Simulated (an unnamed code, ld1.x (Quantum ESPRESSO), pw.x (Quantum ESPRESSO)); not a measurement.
## Mo: does the RRKJ potential hold in the solid?

- Element: molybdenum
- Generator: ld1.x (Quantum ESPRESSO) 7.5
- Type: norm-conserving RRKJ (Kleinman–Bylander form)
- Functional: PBE
- Relativity: scalar-relativistic
- Frozen core: [Kr]
- Valence charge: 6
- Reference configuration: 4d5 5s1 5p0
- Partial waves: 5p (bound, empty): rc 4.20 bohr; 4d (bound): rc 1.50 bohr; 5s (bound): rc 2.85 bohr
- Local potential: the s channel
- Core correction: a·sin(br)/r model core, default radius (core density twice the valence density)
- rho0: 0.005

Atomic tests: cutoffs needed: 40 Ry and 70 Ry (the cutoffs (Ry, on a coarse ladder) from which the occupation-weighted sum of valence levels, in a spherical-Bessel basis at the reference potential, stays within 10 and 1 mRy of its value at 400 Ry); ghost test: no extra level below or beside the all-electron valence levels (p, d, s, f tested) (spherical-Bessel basis up to 400 Ry, 20 bohr box); largest excitation error: -652 meV (all-electron minus pseudo) for 4d3 5s0 5p0, out of 7 test configurations.

Crystal test: fcc Mo in pw.x 7.5, no spin, 14³ k-points, Fermi–Dirac smearing 0.01 Ry, cutoffs 85/340 Ry. The reference is all-electron LAPW (unnamed code) with the same functional, mesh and smearing; V0 and B0 come from Birch–Murnaghan fits to the pressures at five volumes. Errors are pseudo minus all-electron; Δ is the rms difference of the E(V) curves that follow from these fits, minima aligned, over ±6 % about the mean V0. Mesh and smearing are coarse, so the numbers serve the comparison and aren't converged zero-temperature values; the lattice is a test structure that the element need not adopt.

All-electron: a0 = 4.005 Å (V0 = 16.06 Å³/atom), B0 = 235.3 GPa.

Question: How far does the potential miss the all-electron equation of state?

Answer: mean pressure error (GPa): +9.12; a0 (Å): 4.052; a0 error (%): +1.19; B0 error (%): -0.9; Δ (meV/atom): 29.9. The largest radius (4.20 bohr) exceeds half the bond length (2.67 bohr), so the spheres overlap, which is one possible source of error among others. This is a poor potential for the solid.

```
V (Å³/atom)  P all-electron (GPa)  P pseudo (GPa)
     15.226                 13.93           24.95
     15.626                  6.76           16.70
     16.027                  0.44            9.43
     16.428                 -5.13            3.03
     16.828                -10.04           -2.59
```

Question: At the middle volume, how do free energy and pressure move when the wave cutoff is lowered (ecutrho kept at four times it)?

Answer:

| cutoff (Ry) | shift of F (meV/atom) | shift of P (GPa) |
| --- | --- | --- |
| 38 | +100.1 | -5.12 |
| 51 | +47.8 | -0.07 |
| 68 | +13.8 | -0.76 |

Input at the middle volume:

```
&control
  calculation='scf', prefix='x', pseudo_dir='./', outdir='./tmp', tstress=.true., disk_io='low'
/
&system
  ibrav=0, nat=1, ntyp=1, ecutwfc=85, ecutrho=340, nbnd=10,
  occupations='smearing', smearing='fd', degauss=0.01
/
&electrons
  conv_thr=1e-09, mixing_beta=0.4, electron_maxstep=70
/
ATOMIC_SPECIES
Mo 1.0 Mo.UPF
CELL_PARAMETERS angstrom
  0.00000000 2.00112437 2.00112437
  2.00112437 0.00000000 2.00112437
  2.00112437 2.00112437 0.00000000
ATOMIC_POSITIONS crystal
Mo 0.0000 0.0000 0.0000
K_POINTS automatic
14 14 14 0 0 0
```

```bash
pw.x < Mo.scf.in > Mo.scf.out
```

Lines of the output:

```
Message from routine setup:
     using ibrav=0 with symmetry is DISCOURAGED, use correct ibrav instead
     lattice parameter (alat)  =       5.3480  a.u.
     unit-cell volume          =     108.1556 (a.u.)^3
     number of electrons       =         6.00
     number of Kohn-Sham states=           10
     kinetic-energy cutoff     =      85.0000  Ry
     charge density cutoff     =     340.0000  Ry
     scf convergence threshold =      1.0E-09
     Exchange-correlation= PBE
     number of k points=   104  Fermi-Dirac smearing, width (Ry)=  0.0100
     iteration #  1     ecut=    85.00 Ry     beta= 0.40
     total energy              =     -25.93709508 Ry
     estimated scf accuracy    <       0.11016536 Ry
     iteration #  2     ecut=    85.00 Ry     beta= 0.40
     total energy              =     -25.93833804 Ry
     estimated scf accuracy    <       0.01285877 Ry
     iteration #  3     ecut=    85.00 Ry     beta= 0.40
     total energy              =     -25.94069244 Ry
     estimated scf accuracy    <       0.00017272 Ry
     iteration #  4     ecut=    85.00 Ry     beta= 0.40
     total energy              =     -25.94070130 Ry
     estimated scf accuracy    <       0.00005352 Ry
     iteration #  5     ecut=    85.00 Ry     beta= 0.40
     total energy              =     -25.94071436 Ry
     estimated scf accuracy    <       0.00000992 Ry
     iteration #  6     ecut=    85.00 Ry     beta= 0.40
     total energy              =     -25.94071598 Ry
     estimated scf accuracy    <       0.00000003 Ry
     iteration #  7     ecut=    85.00 Ry     beta= 0.40
     the Fermi energy is    13.3853 ev
!    total energy              =     -25.94071600 Ry
     estimated scf accuracy    <          4.6E-10 Ry
     smearing contrib. (-TS)   =      -0.00564946 Ry
     The total energy is F=E-TS. E is the sum of the following terms:
     one-electron contribution =      10.83238913 Ry
     hartree contribution      =       0.44941028 Ry
     xc contribution           =     -15.39329411 Ry
     ewald contribution        =     -21.82357184 Ry
     convergence has been achieved in   7 iterations
          total   stress  (Ry/bohr**3)                   (kbar)     P=       94.32
```

The run at the middle volume (104 k-points, 7 iterations) took about 10 s on one core of a shared host (Neoverse-V1, 32 threads, 247 GiB, load 19).
